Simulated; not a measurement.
The elements of this relaxed trial crystal are hidden behind letters.

```
lattice vectors (Å)
   4.3997    0.0000    0.0000
  -2.1998    3.8102    0.0000
   0.0000    0.0000   10.7747
fractional positions
X 0.0000 0.0000 0.2499
X 0.6667 0.3333 0.5839
Z 0.3333 0.6667 0.9165
Q 0.0000 0.0000 0.9998
Q 0.6667 0.3333 0.3333
Q 0.3333 0.6667 0.6667
```

All numbers below come from DFT PBE, scalar-relativistic, plane waves, PAW. Settings of the last relaxation (6-atom cell): 420 eV, 12×12×4 k points, Gaussian smearing of 0.02 eV, no spin polarisation.

- Space group: P3m1 (No. 156)
- Conventional cell: a = 4.400 Å, c = 10.775 Å
- Volume per atom: 30.10 Å³
- Density: 4.50 g/cm³
- Formation energy: −0.169 eV/atom
- Gap on the 12×12×4 mesh of the 6-atom cell: 0.39 eV

Energies are uncorrected and count from the elements' standard states at the same level.

Problem. X is a p-block element of period 3, Z is a p-block element of period 4 and Q is a p-block element of period 5. Which elements are they?

Solution. X = Al, Z = Ga, Q = Sb, so the formula is Al2GaSb3. Density times volume gives a mean mass of 4.50 × 30.10/1.6605 = 81.6 u per atom, and this set has 81.5 u. Around Al on its first site lie 4 Sb at 2.69 Å; Ga has 4 Sb at 2.69 Å; Sb on its first site is surrounded by 3 Ga at 2.69 Å and 1 Al at 2.69 Å; 3 more sites not described. Other sets within the hints have nearly the same mass, so mass alone doesn't settle it; this one was computed.

Spin–orbit coupling, which can matter for Sb, is left out. Kohn–Sham gaps at this level usually fall short of measured ones. The missing spin–orbit coupling can work the other way here. A later test with randomly moved atoms came back to the same energy, though modes that don't fit the test's cell weren't probed.

Wall times with 6 atoms in the input, where recorded: PBE single point, 2.1 s; PBE cell relaxation, 25 s. They ran on 4 threads of Arm Neoverse V2. Launch command: `dft run input.yaml --threads 4 --pin off --max-ram 8192MiB --backend cpu --events-out ev --progress --plain --runs-dir out`. This isn't a like-for-like benchmark. The hosts were shared with other jobs. The program was a development build.
